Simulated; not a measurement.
Level of theory: DFT PBE, scalar-relativistic, plane waves, PAW. Settings: cutoff 420 eV, Γ-centred meshes spaced at most about 0.3 Å⁻¹, and about 0.25 Å⁻¹ or finer for metals (2π included), Gaussian smearing. Cells run with spin keep no moment; the others have no spin polarisation.

Each guess is relaxed in cell and atoms at zero pressure, on a coarse mesh first where it starts far from rest and then on a converged one. The steps can't lower the symmetry of the start, but it can rise. Energies are static (0 K, no zero-point motion).

Two unrelaxed guesses for AlGeIr₃:

A.

```
CELL_PARAMETERS angstrom
4.06520 0.00000 0.00000
0.00000 4.06520 0.00000
0.00000 0.00000 4.06520
ATOMIC_POSITIONS crystal
Al 0.50000 0.50000 0.50000
Ge 0.00000 0.00000 0.00000
Ir 0.50000 0.50000 0.00000
Ir 0.50000 0.00000 0.50000
Ir 0.00000 0.50000 0.50000
```

B.

```
CELL_PARAMETERS angstrom
4.50710 0.00000 0.00000
-2.25355 3.90326 0.00000
0.00000 0.00000 4.42344
ATOMIC_POSITIONS crystal
Al 0.00000 0.00000 0.00000
Ge 0.00000 0.00000 0.50000
Ir 0.50000 0.00000 0.50000
Ir 0.00000 0.50000 0.50000
Ir 0.50000 0.50000 0.50000
```

Problem. Which guess leads to the lower structure, and by how much?

Solution. B ends lower, by 59 meV/atom. A: Pm-3m at 13.4 Å³/atom → Pm-3m (antiperovskite type) at 18.2 Å³/atom; B: P6/mmm at 15.6 Å³/atom → P6/mmm at 23.1 Å³/atom. Counting Al or Ir atoms around Ge (for each partner element, those within 1.25 times its shortest distance or 1.15 times the sum of covalent radii, where it is the nearest in units of that sum or under 1.3; the shortest distance is added where it exceeds 1.18 times the sum of covalent radii), the end of A has Ge 12 from 3.2 Å and the end of B has Ge 8. End of A. Conventional cell: a = 4.497 Å. Al is surrounded by 6 Ir at 2.25 Å; around Ge lie 12 Ir at 3.18 Å; Ir is surrounded by 2 Al at 2.25 Å, 4 Ge at 3.18 Å and 8 Ir at 3.18 Å. End of B. Conventional cell: a = 5.146 Å, c = 5.033 Å. Al is surrounded by 2 Ge at 2.52 Å and 12 Ir at 3.60 Å; around Ge lie 2 Al at 2.52 Å and 6 Ir at 2.57 Å; Ir has 4 Ir at 2.57 Å and 2 Ge at 2.57 Å.

Ends held by symmetry can be saddle points. Neither end is the lowest form computed: that has space group P-6m2 (No. 187) and lies 1.14 eV/atom below the better end. Even the lowest of the cells shown lies +1.00 eV/atom against the elements. These runs have no spin–orbit coupling, which can matter for Ir. Some structure types and database cells were kept out of the candidates from the start, so a known form may be missing.
